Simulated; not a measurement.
The cell below belongs to a search over invented structures; it isn't taken from experiment.

Input and command of a plane-wave DFT calculation:

```yaml
crystal:
  lattice:
    - [3.8308068153, 0.0, 0.0]
    - [0.0, 3.8308068153, 0.0]
    - [0.0, 0.0, 14.9254519214]
  atoms:
    - { symbol: Sn, position: [0.5, 0.5, 0.0712242072] }
    - { symbol: Sn, position: [0.5, 0.5, 0.409753642] }
    - { symbol: Sn, position: [0.5, 0.5, 0.7512936839] }
    - { symbol: Sn, position: [0.0, 0.0, 0.2528053012] }
    - { symbol: Sn, position: [0.0, 0.0, 0.5940307841] }
    - { symbol: Ge, position: [0.0, 0.0, 0.9280590983] }
    - { symbol: O, position: [0.0, 0.5, 0.9928068865] }
    - { symbol: O, position: [0.0, 0.5, 0.3312221102] }
    - { symbol: O, position: [0.0, 0.5, 0.672387645] }
    - { symbol: O, position: [0.5, 0.0, 0.9928068865] }
    - { symbol: O, position: [0.5, 0.0, 0.3312221102] }
    - { symbol: O, position: [0.5, 0.0, 0.672387645] }
basis:
  ecutwfc: 420
kpoints:
  mp_grid: { grid: [8, 8, 2] }
hamiltonian:
  xc: pbe
scf:
  occupations: { method: gaussian, width: 0.02 }
output:
  forces: true
  stress: true
  eigenvalues: true
relax:
  adjacent_minimum: "off"
  f_tol: 0.01
  max_steps: 80
  cell: { stress_tol: 0.05 }
```

```bash
dft run input.yaml --threads 1 --pin off --max-ram 2560MiB --backend cpu --events-out ev --progress --plain --runs-dir out
```

Processor: Intel(R) Xeon(R) Platinum 8488C (Sapphire Rapids), 1 thread, on a host shared with other jobs.

Question: How long does it run, and how much memory does it take?

Answer: About 4 min, peak memory 0.71 GiB. It solves 72 bands at 30 k points (after reduction by symmetry) with about 4275 plane waves (on the last cell), in 37 SCF iterations over 5 ionic steps.
